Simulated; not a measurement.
Here is a calculation.

File input.yaml:

```yaml
crystal:
  lattice:
    - [2.89624747, 0.0, 0.0]
    - [-1.44812373, 2.50822388, 0.0]
    - [0.0, 0.0, 2.82659404]
  atoms:
    - { symbol: Cr, position: [0.0, 0.0, 0.0], spin: 3.0 }
    - { symbol: "N", position: [0.6666666667, 0.3333333333, 0.5] }
hamiltonian:
  xc: r2scan
  pseudopotentials: { kind: paw }
  hubbard: { sites: [{ species: Cr, l: d, u_eff: 2.0 }] }
magnetization:
  spin_polarized: true
  initial_magnetization: 3.0
  spin_locking: { lock_magnetization: hard }
kpoints:
  mp_grid: { grid: [7, 7, 7] }
scf:
  occupations: { method: gaussian, width: 0.05 }
output:
  forces: true
  stress: true
  eigenvalues: true
  write_density: true
  write_potential: true
  elf: true
  volumetric_format: npy
```

Potentials or basis: built-in PAW.

Run with:

```bash
$ dft run input.yaml --threads 2 --pin off --max-ram 5632MiB --backend cpu --events-out ev --progress --plain --runs-dir out
```

(1) Estimate the pressure.

Results:

(1) -11.1 GPa.

Caveat: the magnetic or orbital state may not be the lowest; the total moment is fixed, so each spin has its own Fermi level; a cell with one magnetic atom can't hold antiferromagnetic order, which such compounds often take; the PAW data sets come from PBE, with cores solved anew for the run's functional, which leaves a small shift of forces and pressure; the thresholds are loose for stress.

Run time: a run of the r2SCAN+U single point behind this (2 atoms in its input) needed 5.7 s on 2 threads of Arm Neoverse V1, with a peak memory of 0.37 GiB. The host was shared, so the time is rough. The program was a development build.
